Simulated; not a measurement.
As started on an O site next to an O vacancy in α-quartz SiO2, 71 atoms, charge −1

All numbers come from an electronic-structure code (PAW, plane waves, no spin–orbit coupling) at the single k point (¼, ¼, ¼) without its symmetry partners. The atoms were relaxed with PBEsol in a fixed cell; other functionals are single points on those atoms unless said otherwise. The valence top and gap of the host come from its small cell on a dense mesh, with the band extrema sought between the mesh points, lined up by the mean potential, PBEsol gap 5.72 eV, HSE06 gap 7.67 eV. The charge correction uses an assumed dielectric constant of 4.5.

Relaxed structure:

```yaml
crystal:
  lattice:
    - [9.90164, 0.00000, 0.00000]
    - [-4.95082, 8.57507, 0.00000]
    - [0.00000, 0.00000, 10.88588]
  atoms:
    - { symbol: Si, position: [0.23634, 0.99365, 0.16650] }
    - { symbol: Si, position: [0.23350, 0.99595, 0.67145] }
    - { symbol: Si, position: [0.24638, 0.50109, 0.16899] }
    - { symbol: Si, position: [0.22548, 0.46681, 0.65297] }
    - { symbol: Si, position: [0.73630, 0.00869, 0.16556] }
    - { symbol: Si, position: [0.73803, 0.00362, 0.66877] }
    - { symbol: Si, position: [0.73412, 0.49559, 0.16086] }
    - { symbol: Si, position: [0.73034, 0.50403, 0.66150] }
    - { symbol: Si, position: [0.99986, 0.23707, 0.33978] }
    - { symbol: Si, position: [0.99933, 0.23411, 0.83821] }
    - { symbol: Si, position: [0.99738, 0.73152, 0.33049] }
    - { symbol: Si, position: [0.98990, 0.72895, 0.83801] }
    - { symbol: Si, position: [0.50162, 0.23634, 0.32947] }
    - { symbol: Si, position: [0.50508, 0.23772, 0.83198] }
    - { symbol: Si, position: [0.50857, 0.75130, 0.33275] }
    - { symbol: Si, position: [0.49138, 0.72200, 0.82060] }
    - { symbol: Si, position: [0.26458, 0.25801, 0.00105] }
    - { symbol: Si, position: [0.24589, 0.27651, 0.52822] }
    - { symbol: Si, position: [0.25970, 0.75661, 0.99818] }
    - { symbol: Si, position: [0.25745, 0.75201, 0.49789] }
    - { symbol: Si, position: [0.77276, 0.27496, 0.99897] }
    - { symbol: Si, position: [0.75742, 0.26329, 0.49904] }
    - { symbol: Si, position: [0.75067, 0.75769, 0.00100] }
    - { symbol: Si, position: [0.78009, 0.78367, 0.50111] }
    - { symbol: O, position: [0.20268, 0.12300, 0.10484] }
    - { symbol: O, position: [0.19297, 0.12320, 0.61879] }
    - { symbol: O, position: [0.20998, 0.62725, 0.10554] }
    - { symbol: O, position: [0.20315, 0.60413, 0.58809] }
    - { symbol: O, position: [0.71099, 0.14397, 0.10613] }
    - { symbol: O, position: [0.70638, 0.13510, 0.60934] }
    - { symbol: O, position: [0.69422, 0.62537, 0.10782] }
    - { symbol: O, position: [0.72584, 0.65781, 0.61257] }
    - { symbol: O, position: [0.35924, 0.06808, 0.27846] }
    - { symbol: O, position: [0.37911, 0.07518, 0.76776] }
    - { symbol: O, position: [0.38645, 0.58991, 0.26638] }
    - { symbol: O, position: [0.36968, 0.56025, 0.75295] }
    - { symbol: O, position: [0.87323, 0.08052, 0.26803] }
    - { symbol: O, position: [0.85854, 0.07241, 0.78365] }
    - { symbol: O, position: [0.85601, 0.57052, 0.27491] }
    - { symbol: O, position: [0.86414, 0.57213, 0.76947] }
    - { symbol: O, position: [0.42516, 0.28375, 0.94192] }
    - { symbol: O, position: [0.42545, 0.79775, 0.43939] }
    - { symbol: O, position: [0.41014, 0.77876, 0.92254] }
    - { symbol: O, position: [0.92068, 0.30029, 0.43684] }
    - { symbol: O, position: [0.93562, 0.29564, 0.94924] }
    - { symbol: O, position: [0.93609, 0.80054, 0.43842] }
    - { symbol: O, position: [0.91279, 0.78680, 0.94224] }
    - { symbol: O, position: [0.11257, 0.19687, 0.41788] }
    - { symbol: O, position: [0.13426, 0.20420, 0.89330] }
    - { symbol: O, position: [0.12948, 0.69961, 0.38810] }
    - { symbol: O, position: [0.11613, 0.69454, 0.90303] }
    - { symbol: O, position: [0.62855, 0.19284, 0.39025] }
    - { symbol: O, position: [0.64333, 0.21463, 0.89019] }
    - { symbol: O, position: [0.65578, 0.74563, 0.39106] }
    - { symbol: O, position: [0.62011, 0.69673, 0.89329] }
    - { symbol: O, position: [0.09041, 0.37157, 0.23699] }
    - { symbol: O, position: [0.06536, 0.36724, 0.73376] }
    - { symbol: O, position: [0.07072, 0.85623, 0.21899] }
    - { symbol: O, position: [0.07658, 0.86953, 0.74094] }
    - { symbol: O, position: [0.58033, 0.33708, 0.20169] }
    - { symbol: O, position: [0.57460, 0.37925, 0.73452] }
    - { symbol: O, position: [0.57220, 0.88493, 0.22746] }
    - { symbol: O, position: [0.57495, 0.85943, 0.71842] }
    - { symbol: O, position: [0.29778, 0.42054, 0.06281] }
    - { symbol: O, position: [0.29919, 0.92173, 0.06047] }
    - { symbol: O, position: [0.27609, 0.90464, 0.56797] }
    - { symbol: O, position: [0.81144, 0.44422, 0.05107] }
    - { symbol: O, position: [0.79285, 0.42712, 0.56054] }
    - { symbol: O, position: [0.78010, 0.92083, 0.05977] }
    - { symbol: O, position: [0.81472, 0.94643, 0.56370] }
    - { symbol: As, position: [0.48403, 0.40409, 0.45606] }
```

Chemical potentials μ are those of reference phases of the elements at zero temperature by the same functional (the usual solids, diamond for C, grey Sn, and the molecules H2, N2, O2, F2, Cl2, Br2 and S8).

| functional | E(defect) − E(host) − Σ nμ + q·E_VBM (eV) | monopole (eV) | alignment (eV) | formation energy at E_F = VBM (eV) | moment (μB) | wall time, shared host |
| --- | --- | --- | --- | --- | --- | --- |
| PBEsol | 15.35 | 0.47 | -0.19 | 15.63 | 0 (no spin) | 61 s on NVIDIA H100 (relaxation) |

Problem. Estimate the formation energy and moment that HSE06 gives on these atoms.

Solution. 17.31 eV at E_F = VBM (17.03 eV before the monopole term 0.47 eV and the alignment -0.19 eV), moment 0 (no spin).

HSE06 one-electron levels near the gap (the ten most localised at most), from the host's valence top, not corrected for the charge's images:

```csv
level (eV),spin,filling,atoms sharing it,element of the atom with most weight
2.10,both,2.00,7.3,As
2.67,both,2.00,3.5,As
4.11,both,2.00,2.6,As
```

All elements are taken at their own reference at once; growth conditions shift these energies, within the limits that competing phases set.

One k point and a cell of this size can leave errors of several tenths of an eV in such numbers.
